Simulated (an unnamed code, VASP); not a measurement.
**Cr in VASP and in the unnamed code**

Contents of INCAR:

```
SYSTEM = Cr
PREC = Accurate
ENCUT = 600
EDIFF = 1E-6
ISMEAR = 0
SIGMA = 0.1
LREAL = .FALSE.
LASPH = .TRUE.
NELM = 80
ALGO = Normal
ISIF = 3
LWAVE = .FALSE.
LCHARG = .FALSE.
GGA = PS
IBRION = 2
NSW = 90
EDIFFG = -0.04
```

Contents of KPOINTS:

```
Automatic mesh
0
G
  8 8 8
  0 0 0
```

File POSCAR:

```
Cr
1.0
    2.3928153992      0.0000000000      0.0000000000
    0.0000000000      2.3928153992      0.0000000000
    0.0000000000      0.0000000000      2.3928153992
Cr
1
Direct
    0.0000000000      0.0000000000      0.0000000000
```

Input for the unnamed code:

```yaml
crystal:
  lattice:
    - [2.3928153992, 0.0, 0.0]
    - [0.0, 2.3928153992, 0.0]
    - [0.0, 0.0, 2.3928153992]
  atoms:
    - { symbol: Cr, position: [0.0, 0.0, 0.0] }
basis:
  ecutwfc: 420
kpoints:
  mp_grid: { grid: [8, 8, 8] }
hamiltonian:
  xc: pbesol
scf:
  occupations: { method: gaussian, width: 0.1 }
  lower_state_search: "off"
output:
  forces: true
  stress: true
  eigenvalues: true
relax:
  adjacent_minimum: "off"
  f_tol: 0.04
  max_steps: 70
  cell: { stress_tol: 0.4 }
```

Alike in both runs: task relaxation of cell and atoms; functional PBEsol; k mesh 8 × 8 × 8; occupations gaussian, width 0.1 eV; no spin polarisation.

```csv
,VASP,unnamed code
version,VASP 6.6.1,unnamed code
potentials or method,"VASP PAW PBE potentials, release 64 (Cr_pv)","scalar-relativistic, plane waves, PAW"
plane-wave cutoff (eV),600,420
valence electrons in the cell,12,14
```

The unnamed code gave:

| Quantity | Value |
| --- | --- |
| gap on the k mesh at the Fermi level, each at its own relaxed structure (eV) | none |
| relaxed volume (Å³/atom) | 12.41 |
| relaxed cell length with the largest relative difference (Å) | 2.315 |
| energy change over the relaxation (meV/atom) | -74 |

Q: Which values does VASP return?

A: gap on the k mesh at the Fermi level, each at its own relaxed structure (eV): none; relaxed volume (Å³/atom): 12.39; relaxed cell length with the largest relative difference (Å): 2.314; energy change over the relaxation (meV/atom): -76.

A gap of «none» marks a metal or a gap that the smearing closes. The two sets of potentials don't hold the same shells in valence.

Caveats: the PAW data sets were made with another functional, which shifts forces and pressure a little (VASP); the run has no spin polarisation. Spin polarisation is off, so any magnetic state and its effect on volume and gap are missing.
